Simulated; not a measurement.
Method: DFT PBE, scalar-relativistic, plane waves, PAW. All cells share a 420 eV cutoff and Γ-centred k meshes spaced at most about 0.3 Å⁻¹ (about 0.25 or finer for metals, 2π included). No spin polarisation.

Each guess is relaxed in cell and atoms at zero pressure, on a coarse mesh first where it starts far from rest and then on a converged one. The steps can't lower the symmetry of the start, but it can rise. Energies are static (0 K, no zero-point motion).

Two unrelaxed guesses for Hf₂SnTe₂:

A.

```yaml
crystal:
  lattice:
    - [-2.27069, 2.27069, 5.45436]
    - [2.27069, -2.27069, 5.45436]
    - [2.27069, 2.27069, -5.45436]
  atoms:
    - { symbol: Hf, position: [0.75000, 0.25000, 0.50000] }
    - { symbol: Hf, position: [0.25000, 0.75000, 0.50000] }
    - { symbol: Sn, position: [0.00000, 0.00000, 0.00000] }
    - { symbol: Te, position: [0.37500, 0.37500, 0.00000] }
    - { symbol: Te, position: [0.62500, 0.62500, 0.00000] }
```

B.

```yaml
crystal:
  lattice:
    - [3.72395, 2.15002, 4.57956]
    - [-3.72395, 2.15002, 4.57956]
    - [0.00000, -4.30004, 4.57956]
  atoms:
    - { symbol: Hf, position: [0.01758, 0.01758, 0.01758] }
    - { symbol: Hf, position: [0.32541, 0.32541, 0.32541] }
    - { symbol: Sn, position: [0.53590, 0.53590, 0.53590] }
    - { symbol: Te, position: [0.25026, 0.25026, 0.25026] }
    - { symbol: Te, position: [0.79671, 0.79671, 0.79671] }
```

Question: Which guess leads to the lower structure, and by how much?

Answer: A ends lower, by 241 meV/atom. A: I4/mmm at 22.5 Å³/atom → I4/mmm at 27.9 Å³/atom; B: R3m at 44.0 Å³/atom → R3m at 24.6 Å³/atom. Counting Te atoms around Hf and Sn (those within 1.25 times the shortest such distance or 1.15 times the sum of covalent radii; a plus sign parts nearer from farther groups; the shortest distance is added where it is long for a bond; a slash parts the counts of unlike sites), the end of A has Hf 4, Sn 10 from 3.7 Å and the end of B has Hf 1+3/8, Sn 4+3. End of A. Conventional cell: a = 5.150 Å, c = 10.514 Å. Around Hf lie 4 Te at 2.80 Å, 4 Hf at 3.64 Å and 4 Sn at 3.68 Å; around Sn lie 8 Hf at 3.68 Å and 10 Te at 3.73–3.95 Å; around Te lie 4 Hf at 2.80 Å, 1 Te at 3.05 Å and 5 Sn at 3.73–3.95 Å. End of B. Conventional cell: a = 5.278 Å, c = 15.284 Å. Hf on its first site has 1 Te at 3.06 Å, 3 Hf at 3.15 Å, 3 Sn at 3.28 Å, 1 Te at 3.30 Å and 6 Te at 3.54–3.66 Å; Sn is surrounded by 4 Te at 3.00–3.16 Å, 1 Hf at 3.08 Å, 3 Hf at 3.28 Å, 3 Hf at 3.65 Å and 3 Te at 3.70 Å; around Te on its first site lie 1 Hf at 2.84 Å, 1 Hf at 3.06 Å, 3 Sn at 3.16 Å, 3 Te at 3.30 Å and 6 Hf at 3.66–3.79 Å; 2 more sites not described.

Ends held by symmetry can be saddle points. Spin–orbit coupling, which can matter for Hf and Te, is left out.
